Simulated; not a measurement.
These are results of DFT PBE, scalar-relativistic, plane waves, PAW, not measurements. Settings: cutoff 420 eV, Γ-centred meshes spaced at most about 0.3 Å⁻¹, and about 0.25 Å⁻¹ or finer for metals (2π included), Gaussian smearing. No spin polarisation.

Each guess is relaxed in cell and atoms at zero pressure, on a coarse mesh first where it starts far from rest and then on a converged one. The steps can't lower the symmetry of the start, but it can rise. Energies are static (0 K, no zero-point motion).

Two unrelaxed guesses for Cu₄Sn:

A.

```yaml
crystal:
  lattice:
    - [2.83870, 0.00000, 0.00000]
    - [-1.41935, 2.45839, 0.00000]
    - [0.00000, 0.00000, 22.69071]
  atoms:
    - { symbol: Cu, position: [0.33333, 0.66667, 0.85000] }
    - { symbol: Cu, position: [0.33333, 0.66667, 0.05000] }
    - { symbol: Cu, position: [0.33333, 0.66667, 0.45000] }
    - { symbol: Cu, position: [0.33333, 0.66667, 0.65000] }
    - { symbol: Cu, position: [0.66667, 0.33333, 0.95000] }
    - { symbol: Cu, position: [0.66667, 0.33333, 0.15000] }
    - { symbol: Cu, position: [0.66667, 0.33333, 0.35000] }
    - { symbol: Cu, position: [0.66667, 0.33333, 0.55000] }
    - { symbol: Sn, position: [0.33333, 0.66667, 0.25000] }
    - { symbol: Sn, position: [0.66667, 0.33333, 0.75000] }
```

B.

```yaml
crystal:
  lattice:
    - [-3.15137, 3.15137, 1.99310]
    - [3.15137, -3.15137, 1.99310]
    - [3.15137, 3.15137, -1.99310]
  atoms:
    - { symbol: Cu, position: [0.80000, 0.40000, 0.20000] }
    - { symbol: Cu, position: [0.40000, 0.20000, 0.60000] }
    - { symbol: Cu, position: [0.60000, 0.80000, 0.40000] }
    - { symbol: Cu, position: [0.20000, 0.60000, 0.80000] }
    - { symbol: Sn, position: [0.00000, 0.00000, 0.00000] }
```

Problem. Where do they end, and which end is lower?

Solution. B ends lower, by 258 meV/atom. A: P6_3/mmc at 15.8 Å³/atom → P6_3/mmc at 15.2 Å³/atom; B: I4/m at 15.8 Å³/atom → I4/m at 14.0 Å³/atom. Counting all near atoms (those within 1.25 times the shortest distance at each site; a plus sign parts nearer from farther groups; a slash parts the counts of unlike sites), the end of A has Cu 3+9/6+6, Sn 12 and the end of B has Cu 12, Sn 12. End of A. Conventional cell: a = 2.938 Å, c = 20.300 Å. Around Cu on its first site lie 3 Cu at 2.52 Å, 3 Sn at 2.83 Å and 6 Cu at 2.94 Å; Cu on its second site is surrounded by 6 Cu at 2.52–2.53 Å and 6 Cu at 2.94 Å; Sn is surrounded by 6 Cu at 2.83 Å and 6 Sn at 2.94 Å. End of B. Conventional cell: a = 6.069 Å, c = 3.813 Å. Around Cu lie 9 Cu at 2.58–2.80 Å and 3 Sn at 2.70–2.75 Å; Sn has 12 Cu at 2.70–2.75 Å.

Cells without such a test can be saddle points. Shaken at random and relaxed again, the end of B came back. Even the lowest of the cells shown lies +0.03 eV/atom against the elements. Some structure types and database cells were kept out of the candidates from the start, so a known form may be missing.
